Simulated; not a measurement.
Relaxed sheet of SiGeH₂ (a trial structure of the chair type), cell area A = 13.502 Å²:

```xyz
4
Lattice="3.9485 0.0000 0.0000 -1.9742 3.4195 0.0000 0.0000 0.0000 32.0000" Properties=species:S:1:pos:R:3 pbc="T T F"
Si    0.0000    2.2797   16.3552
Ge    1.9742    1.1398   15.6238
H     0.0000    2.2797   17.8554
H     1.9742    1.1398   14.0755
```

The calculation used an electronic-structure code, DFT PBE+D3(BJ), scalar-relativistic, plane waves, PAW. Settings: cutoff 420 eV, Γ-centred mesh 9×9×1 on the computed 4-atom cell, Gaussian smearing of 0.02 eV; no spin polarisation. The sheet is isolated along c (Coulomb cut-off).

Under strain along x with y held, atoms relaxed, stress positive in compression; ΔE is the free energy at this smearing, of which the stress is the derivative:

| strain (%) | σxx (N/m) | σyy (N/m) | ΔE (meV/cell) | thickness (Å) |
| --- | --- | --- | --- | --- |
| -2 | 1.119 | 0.250 | 9.24 | 3.794 |
| +2 | -1.027 | -0.231 | 8.81 | 3.765 |

(1) Which in-plane elastic constants follow from the stresses?

(2) Do the energies agree?

(3) The unstrained thickness between the outer atoms is 3.780 Å. How does it respond?

(4) The gap on the k mesh is 1.924 eV at −2 %, 1.886 eV unstrained and 1.656 eV at +2 %. What is its slope?

Results:

(1) Central differences over Δε = 0.04 give C11 = 53.6 N/m from the stress along the strain and C12 = 12.0 N/m from the stress across it. The sheet is hexagonal, so C22 = C11: Poisson's ratio is C12/C11 = 0.22, Young's modulus (C11² − C12²)/C11 = 51 N/m and the shear modulus (C11 − C12)/2 = 20.8 N/m.

(2) The second difference [ΔE(−ε) + ΔE(+ε)]/(A·ε²) = (9.24 + 8.81) meV/(13.502 Å² × 0.0004) × 16.02 N/m per eV/Å² = 53.5 N/m should equal C11 = 53.6 N/m; they differ by 0.2 %, so the two routes agree. The stress in compression and in tension differ in size because of the third-order constants.

(3) d ln t/dε = (3.765 − 3.794)/(3.780 × 0.04) = -0.19: the sheet thins as it is stretched, as its bonds turn towards the plane.

(4) On the stretched side -115 meV a percent, on the compressed side -19 meV a percent. The slopes differ, though both band edges stay at the same k points of the mesh: the gap curves with strain, or bands of different character cross there.

The sheet is soft in its plane, with C11 = 53.6 N/m, far more compliant than its carbon analogue graphane. Si–Ge σ bonds are longer and weaker than C–C bonds, and the buckled sp³ network can take up part of the strain by changing bond angles. The thickness response understates this flattening, because much of the thickness is Si–H and Ge–H bonds standing upright, which probably change little in length.

The unequal gap slopes suggest a kink at zero strain rather than smooth curvature. In hydrogenated sheets of this family the valence top at Γ is typically a degenerate pair of in-plane p-derived σ states. Uniaxial strain of either sign splits such a pair and raises its upper branch, narrowing the gap. This adds to the closing of the gap under tension and offsets most of its opening under compression. If that is the origin, no single deformation potential describes the gap, and spin-orbit coupling, which splits the pair even without strain, would round the kink.

Wall-clock times with 4 atoms in the input, where recorded: PBE+D3(BJ) cell relaxation, 24 s; PBE+D3(BJ) relaxation (3 runs), 47 to 73 s each. They ran on one thread (processor not recorded). The times give a sense of scale, and aren't a controlled comparison. The program was a development build.
